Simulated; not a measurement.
A trial cell of HfIn4SiO6, before relaxation:

```cif
data_structure
_symmetry_space_group_name_H-M 'C2'
_symmetry_Int_Tables_number 5
_cell_length_a 5.8222
_cell_length_b 10.1175
_cell_length_c 5.8932
_cell_angle_alpha 90.000
_cell_angle_beta 109.210
_cell_angle_gamma 90.000
_cell_volume 327.81
loop_
_atom_site_label
_atom_site_type_symbol
_atom_site_symmetry_multiplicity
_atom_site_Wyckoff_symbol
_atom_site_fract_x
_atom_site_fract_y
_atom_site_fract_z
_atom_site_occupancy
Hf1 Hf 2 a 0.50000 0.33176 0.00000 1
In1 In 2 b 0.00000 0.00018 0.50000 1
In2 In 2 a 0.00000 0.49575 0.00000 1
In3 In 2 b 0.50000 0.15730 0.50000 1
In4 In 2 b 0.00000 0.33425 0.50000 1
Si1 Si 2 a 0.00000 0.16378 0.00000 1
O1 O 4 c 0.71964 0.49646 0.23239 1
O2 O 4 c 0.75607 0.17308 0.22386 1
O3 O 4 c 0.74265 0.31836 0.77199 1
```

Method: DFT PBE, scalar-relativistic, plane waves, PAW. Cutoff 420 eV, Gaussian smearing, Γ-centred meshes. Cell and atoms relax first on a coarse mesh, the cell is then made exact in the group found at 0.06 to 0.08 Å, and last on a converged mesh; the steps can't lower the symmetry of their start. No spin polarisation.

A guess keeps its type if space group and coordination stay and the shape of the cell changes little (axis ratios within about 15 %, angles within 6°); the volume may change.

Question: Does it keep its structure type, or change into something else?

Answer: It doesn't keep its type. The symmetry stays C2 (No. 5). The volume per atom grows by 15.5 %, from 13.7 to 15.8 Å³. The shortest distance goes from 2.24 Å (Si–O) to 1.85 Å (Si–O). Counting neighbours within 15 % of an atom's shortest distance, the start has Hf 6, In 6, O 6, Si 6 and the end Hf 6, In 5/6, O 1, Si 6. In detail, at the end Hf has 6 O at 2.13–2.14 Å, 3 Si at 3.14 Å and 3 In at 3.14 Å; In on its first site is surrounded by 2 O at 2.73 Å and 6 In at 3.12–3.18 Å; around Si lie 6 O at 1.85 Å, 3 Hf at 3.14 Å and 3 In at 3.14 Å; around O on its first site lie 1 Si at 1.85 Å, 1 Hf at 2.13 Å, 1 In at 2.23 Å, 4 O at 2.45–2.71 Å and 1 In at 2.73 Å; 5 more sites not described.

```cif
data_structure
_symmetry_space_group_name_H-M 'C2'
_symmetry_Int_Tables_number 5
_cell_length_a 5.4317
_cell_length_b 9.4071
_cell_length_c 7.6361
_cell_angle_alpha 90.000
_cell_angle_beta 104.070
_cell_angle_gamma 90.000
_cell_volume 378.47
loop_
_atom_site_label
_atom_site_type_symbol
_atom_site_symmetry_multiplicity
_atom_site_Wyckoff_symbol
_atom_site_fract_x
_atom_site_fract_y
_atom_site_fract_z
_atom_site_occupancy
Hf1 Hf 2 a 0.50000 0.71165 0.00000 1
In1 In 2 b 0.50000 0.87825 0.50000 1
In2 In 2 a 0.50000 0.04498 0.00000 1
In3 In 2 b 0.50000 0.21593 0.50000 1
In4 In 2 b 0.50000 0.54186 0.50000 1
Si1 Si 2 a 0.50000 0.37832 0.00000 1
O1 O 4 c 0.08817 0.02598 0.86666 1
O2 O 4 c 0.66637 0.87147 0.86663 1
O3 O 4 c 0.39115 0.23763 0.13333 1
```

The last run used an 8×8×4 mesh (in the run's order of axes) for its 12-atom cell and Gaussian smearing of 0.10 eV. Spin–orbit coupling, which can matter for Hf, is left out. A structure relaxed within its symmetry needn't be a true minimum. Another cell of the same search, in P312, lies 55 meV/atom lower, so this cell isn't the stable form at this level.

In counts of neighbours, a slash parts the counts of unlike sites.

Run times: 4 of the runs behind this (PBE cell relaxation; inputs of 12 atoms) needed 70 s to 9.5 min of wall time each, on one thread of AMD EPYC 7R43 (Zen 3). Launch command: `dft run input.yaml --threads 1 --pin off --max-ram 2816MiB --backend cpu --events-out ev --progress --plain --runs-dir out`. The hosts were shared, and the program was a development build.
